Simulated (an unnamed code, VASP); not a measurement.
## Two plane-wave programs on Fe

```
Fe
1.0
     4.26489    0.02387    0.82849
    -1.33139    2.00446   -0.27013
     1.41534    0.04051    4.07989
Fe
3
Cartesian
  3.2503 1.7639 2.5945
  5.1462 1.7848 4.2318
  2.6939 -0.2634 1.2310
```

Alike in both runs: functional PBE; k mesh 6 × 6 × 4; occupations gaussian, width 0.1 eV; collinear spin.

The unnamed code relaxed the structure, and its values are those at the end. VASP's run is a single point on that final structure, the one shown.

|  | VASP | unnamed code |
| --- | --- | --- |
| version | VASP 6.6.1 | unnamed code |
| potentials or method | VASP PAW PBE potentials, release 64 (Fe) | scalar-relativistic, plane waves, PAW |
| plane-wave cutoff (eV) | 520 | 420 |
| valence electrons in the cell | 24 | 48 |

The unnamed code gave:

```
gap on the k mesh at the Fermi level (eV)                     : none
pressure (GPa)                                                : 0.0
rms of the force components (eV/Å)                            : 0.004
net moment per atom (μB)                                      : 0.47
size of the moment on the site where the two differ most (μB) : 1.79
```

Question: What did VASP give for the same quantities?

Answer: gap on the k mesh at the Fermi level (eV): none; pressure (GPa): -4.6; rms of the force components (eV/Å): 0.012; net moment per atom (μB): 1.26; size of the moment on the site where the two differ most (μB): 1.25.

The net moments differ so much that the two runs ended in different magnetic states, which moves the other rows too. Site moments also hang on the region over which each program counts them. A gap of «none» marks a metal or a gap that the smearing closes. The two sets of potentials don't hold the same shells in valence. The unnamed code warned: «seeded_moment_not_kept».

Caveats: the k mesh is coarse (spacing up to 0.52 Å⁻¹), so the values aren't converged; the moment fell far below its start of 4 μB, so a state of higher moment may lie lower in energy (VASP).
